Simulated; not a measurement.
Theory: DFT PBE, scalar-relativistic, plane waves, PAW. All cells share a 420 eV cutoff and Γ-centred k meshes spaced about 0.3 Å⁻¹ or finer (0.25 for metals, 2π included). No spin polarisation in the final relaxations.

These are static total energies at zero pressure. All come from trial cells, and lower structures may exist.

**Question.** Order these relaxed structures of LaZr2O2 by energy, lowest first, with the energy over the lowest of them.
A.

```
CELL_PARAMETERS angstrom
-1.75710 2.21311 5.53165
1.75710 -2.21311 5.53165
1.75710 2.21311 -5.53165
ATOMIC_POSITIONS crystal
La 0.50000 0.00000 0.50000
Zr 0.19129 0.69129 0.50000
Zr 0.80871 0.30871 0.50000
O 0.32980 0.32980 0.00000
O 0.67020 0.67020 0.00000
```

B.

```
CELL_PARAMETERS angstrom
3.35037 0.00000 0.00000
-1.67519 2.90151 0.00000
0.00000 0.00000 8.43715
ATOMIC_POSITIONS crystal
La 0.00000 0.00000 0.00000
Zr 0.66667 0.33333 0.65462
Zr 0.33333 0.66667 0.34538
O 0.66667 0.33333 0.19389
O 0.33333 0.66667 0.80611
```

C.

```
CELL_PARAMETERS angstrom
1.68699 0.97398 8.33636
-1.68699 0.97398 8.33636
0.00000 -1.94796 8.33636
ATOMIC_POSITIONS crystal
La 0.00000 0.00000 0.00000
Zr 0.78263 0.78263 0.78263
Zr 0.21737 0.21737 0.21737
O 0.40100 0.40100 0.40100
O 0.59900 0.59900 0.59900
```

**Answer.** C (0 meV/atom), B (82 meV/atom), A (113 meV/atom). Forms: C R-3m; B P-3m1; A Immm. Counting O atoms around La and Zr (those within 1.25 times the shortest such distance or 1.15 times the sum of covalent radii): C has La 6, Zr 3; B has La 6, Zr 3; A has La 4, Zr 4.

In R-3m, P-3m1, Immm an odd number of electrons in the primitive cell allows no gap without spin; a larger cell or a magnetic state could open one. With atoms moved at random, R-3m and P-3m1 came back. Without a clear test, and held by symmetry: Immm. Some structure types and database cells were kept out of the candidates from the start, so a known form may be missing.

Run times: 6 of the runs behind this (inputs of 5 atoms; 1 unconverged or failed) lasted 9.8 to 98 s of wall time each (median 33 s), on one thread of Intel Xeon 6975P-C (Granite Rapids). Launch command: `dft run input.yaml --threads 1 --pin off --max-ram 2560MiB --backend cpu --events-out ev --progress --plain --runs-dir out`. The hosts were shared, and the program was a development build.
